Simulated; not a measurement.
The calculation used DFT PBE, scalar-relativistic, plane waves, PAW. All cells share a 420 eV cutoff and Γ-centred k meshes spaced at most about 0.3 Å⁻¹ (about 0.25 or finer for metals, 2π included). No spin polarisation.

All energies are static (0 K, no zero-point motion).

Compare these two cells of Ge2Bi2S, each relaxed at this level.

A.

```xyz
5
Lattice="-1.9298 1.9298 8.2098 1.9298 -1.9298 8.2098 1.9298 1.9298 -8.2098" Properties=species:S:1:pos:R:3 pbc="T T T"
Ge    0.0000    1.9298    4.1049
Ge    1.9298    0.0000    4.1049
Bi    0.0000    0.0000    6.5699
Bi    0.0000    0.0000    9.8496
S     0.0000    0.0000    0.0000
```

B.

```xyz
5
Lattice="4.5209 0.0000 0.0000 -2.2605 3.9152 0.0000 0.0000 0.0000 9.2568" Properties=species:S:1:pos:R:3 pbc="T T T"
Ge    0.0000    0.0000    2.3898
Ge    0.0000    0.0000    6.8670
Bi    0.0000    2.6102    8.0770
Bi    2.2605    1.3051    1.1798
S     0.0000    0.0000    4.6284
```

Task: Which form is favoured at zero pressure, and by what margin per atom?

Result: A is lower, by 14 meV/atom. A has space group I4/mmm (No. 139), 24.5 Å³/atom and no gap on its mesh; B has space group P-3m1 (No. 164), 32.8 Å³/atom and no gap. Counting Ge or S atoms around Bi (for each partner element, those within 1.25 times its shortest distance or 1.15 times the sum of covalent radii, where it is the nearest in units of that sum or under 1.3), A has Bi 8 and B has Bi 3. The denser one is the lower, and pressure would at first widen the difference. Even the lower one lies +0.17 eV/atom against the reference forms of the elements (uncorrected), so neither is stable at this level. In A, around Ge lie 4 Ge at 2.73 Å and 4 Bi at 3.13 Å; Bi is surrounded by 4 Ge at 3.13 Å, 4 S at 3.18 Å, 1 Bi at 3.28 Å and 4 Bi at 3.86 Å; S has 8 Bi at 3.18 Å. In B, around Ge lie 1 S at 2.24 Å and 3 Bi at 2.88 Å; around Bi lie 3 Ge at 2.88 Å and 3 Bi at 3.52 Å; around S lie 2 Ge at 2.24 Å. Both come from invented guesses. The lowest form computed isn't among them: it has space group P-3m1 (No. 164), 25.2 Å³/atom and lies 64 meV/atom below the best shown.

The k mesh leaves some 4 meV/atom of noise in the energy of each metallic cell. Spin–orbit coupling, which can matter for Bi, is left out. Cells relaxed within their symmetry can be saddle points. Some types were kept out of the candidates beforehand, so the set may lack a known form.
